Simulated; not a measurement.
The system is MgSe.

```
Mg Se
1.0
     3.44798    0.00000    0.00000
     0.00000    3.44798    0.00000
     0.00000    0.00000    3.44798
Mg Se
1 1
Direct
  0.00000 0.00000 0.00000
  0.50000 0.50000 0.50000
```

The cell was built by a generator and needn't be a form met in nature.

```yaml
Program: an electronic-structure code
Task: relaxation of cell and atoms
Functional: PBEsol0
Potentials_or_basis: built-in PAW
Cutoff: "420 eV (not typed: the program's choice for these potentials)"
k_mesh: 4 × 4 × 4
Occupations: fermi-dirac, width 0.05 eV
Spin: no spin polarisation
```

At the start: volume 20.50 Å³/atom.

Q: How do energy, volume and symmetry change on relaxing?

A: It ends after 5 steps and the volume is 19.80 Å³/atom (-3.4 %); space group Pm-3m (No. 221, to 0.05 Å).

The path:
```tsv
step	energy change (eV)	largest force (eV/Å)	volume (Å³)
1	0.0000	0.0000	40.99
2	-0.0084	0.0000	39.06
3	-0.0099	0.0000	39.63
4	-0.0099	0.0000	39.60
5	-0.0098	0.0000	39.60
```

Final structure:
```cif
data_structure
_symmetry_space_group_name_H-M 'P 1'
_symmetry_Int_Tables_number 1
_cell_length_a 3.4084
_cell_length_b 3.4084
_cell_length_c 3.4084
_cell_angle_alpha 90.000
_cell_angle_beta 90.000
_cell_angle_gamma 90.000
_cell_volume 39.60
loop_
_atom_site_label
_atom_site_type_symbol
_atom_site_fract_x
_atom_site_fract_y
_atom_site_fract_z
_atom_site_occupancy
Mg1 Mg 0.00000 0.00000 0.00000 1
Se1 Se 0.50000 0.50000 0.50000 1
```

Caveat: the k mesh is coarse (spacing up to 0.46 Å⁻¹), so the values aren't converged, least of all with exact exchange; the plane-wave basis is chosen anew once the cell has moved, so the energies of steps on either side of that aren't comparable; the PAW data sets come from PBE, with cores solved anew for the run's functional, which leaves a small shift of forces and pressure.

Time and hardware: the PBEsol0 cell relaxation behind this (2 atoms in its input) needed 92 s of wall time on one NVIDIA H100 GPU, with 2 threads of AMD EPYC 7R13 (Zen 3). The host was shared, so the time is rough. The program was a development build.
